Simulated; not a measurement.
Method: DFT PBE, scalar-relativistic, plane waves, PAW. All cells share a 420 eV cutoff and Γ-centred k meshes spaced about 0.3 Å⁻¹ or finer (0.25 for metals, 2π included). No spin polarisation.

A search over trial structures of BeSe₂ gave this relaxed cell.

```
Be Se
1.0
     3.69403    0.00000    0.00000
     0.00000    3.69403    0.00000
     0.00000    0.00000   11.47212
Be Se
2 4
Direct
  0.50000 0.50000 0.00000
  0.00000 0.00000 0.00000
  0.50000 0.00000 0.88383
  0.00000 0.50000 0.11617
  0.50000 0.50000 0.50000
  0.00000 0.00000 0.50000
```

Wave vectors count in units of this cell's reciprocal vectors.

Q: Is this structure dynamically stable?

A: No. The phonons on a 2×2×1 q mesh of the computed 6-atom cell go imaginary, to 230i cm⁻¹ at q = (-0.50, -0.50, 0.00). (Phonon run: 8×8×4 k mesh, Gaussian smearing of 0.10 eV.) A kick in a repeat of the cell lowered it by 40 meV/atom on a coarse mesh, into P1, which no converged run confirmed. Be has 4 Se at 2.28 Å and 4 Be at 2.61 Å; around Se on a site of symmetry 4mm lie 4 Be at 2.28 Å; Se on a site of symmetry -4m2 is surrounded by 4 Se at 2.61 Å. The phonon run warned that its eigensolver hadn't fully converged.

No dispersion correction is applied, so the spacing and binding between layers, chains or molecules are poorly described. Phonons of metals hang on the k mesh and the smearing.

Wall times, where recorded: PBE cell relaxation (6 atoms), 34 s on one thread; PBE phonon run, 6.7 min on 3 threads. They ran on AMD EPYC 7R43 (Zen 3). Launch command of the longer: `dft run input.yaml --threads 3 --pin off --max-ram 7680MiB --backend cpu --events-out ev --progress --plain --runs-dir out`. The times give a sense of scale, and aren't a controlled comparison. The hosts were shared with other jobs. The program was a development build.
